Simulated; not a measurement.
NaFeO2-type KCmTe2

Method: PBE+U (U_eff = 4 eV on Cm 5f), scalar-relativistic; collinear spin; PAW, 420 eV, Γ-centred 6×6×6 mesh, 0.05 eV Gaussian smearing; PAW files: the program's generated set soft_2.

```
K Cm Te
1.0
     2.29364    1.32423    8.27065
    -2.29364    1.32423    8.27065
     0.00000   -2.64846    8.27065
K Cm Te
1 1 2
Direct
  0.50000 0.50000 0.50000
  0.00000 0.00000 0.00000
  0.26256 0.26256 0.26256
  0.73744 0.73744 0.73744
```

The cell came from substitution into a structure type; whether the compound takes it is for experiment to say.

Magnetic state: ferromagnetic, site spin moments Cm 6.92 μB.

Problem. Which orbitals make up the states within about 0.6 eV of each band edge?

Solution. Valence edge: Te 5p 92 %. Conduction edge: Cm 6d 81 %, Te 5p 11 %. Shares are among the projected shells; the gap is 0.99 eV.

Density of states (tetrahedra, averaged over 0.5 eV; states/eV per cell of 4 atoms; energy in eV from the Fermi level; projections on Löwdin-orthogonalised atomic orbitals, summed over sites):

```csv
E,total,Te 5p,Cm 5f up,Cm 5f down,Cm 6d up,Cm 6d down
-6.10,12.1,0.1,12.0,0.0,0.0,0.0
-5.60,1.9,0.0,1.8,0.0,0.0,0.0
-5.10,0.0,0.0,0.0,0.0,0.0,0.0
-4.60,0.0,0.0,0.0,0.0,0.0,0.0
-4.10,0.2,0.1,0.0,0.0,0.0,0.0
-3.60,3.3,2.1,0.0,0.0,0.2,0.2
-3.10,1.6,1.2,0.0,0.0,0.2,0.1
-2.60,4.2,3.2,0.0,0.0,0.4,0.3
-2.10,7.2,5.4,0.0,0.0,0.8,0.7
-1.60,5.1,4.4,0.0,0.1,0.2,0.1
-1.10,2.2,2.0,0.0,0.0,0.1,0.0
-0.60,0.2,0.2,0.0,0.0,0.0,0.0
-0.10,0.0,0.0,0.0,0.0,0.0,0.0
0.40,0.0,0.0,0.0,0.0,0.0,0.0
0.90,0.8,0.1,0.0,0.0,0.6,0.0
1.40,2.3,0.2,0.0,0.2,1.0,0.6
1.90,12.4,0.2,0.0,10.0,0.8,0.7
2.40,6.2,0.3,0.0,2.8,1.7,0.6
2.90,3.0,0.2,0.0,0.3,0.7,0.8
3.40,4.7,0.5,0.0,0.2,0.8,1.1
3.90,5.1,0.7,0.0,0.1,0.8,1.0
```

Formal charges K⁺, Cm³⁺, Te²⁻ leave Cm³⁺ with an open 5f⁷ shell. A part-filled shell gives a gap only if something splits it: here on each such atom exchange fills one spin channel and leaves the other empty, so the half-filled shell acts almost as a closed one, and the gap is 0.99 eV.

The lowest excitation takes an electron from Te back to Cm, as in polar semiconductors.

Hund's first rule gives Cm³⁺ with 7 f electrons 7 unpaired spins, a spin moment of 7 μB; the run has 6.92 μB on Cm (atomic spheres) and 7.08 f electrons on orthogonalised orbitals. The moment is close to the ion's, so in this run the shell is localised and nearly fully polarised.

Spin–orbit coupling, which matters for such heavy elements, is left out. The run wasn't fully tested for a lower electronic state. Site moments are of spin, integrated over atomic spheres.

Cost: the run behind this (4 atoms in its input, 3 SCF iterations) took 2.4 min (wall time) on 2 threads (processor not recorded). Launch command: `dft run input.yaml --threads 2 --pin off --max-ram 2662MiB --backend cpu --events-out ev --progress --plain --runs-dir out`. The program was a development build.
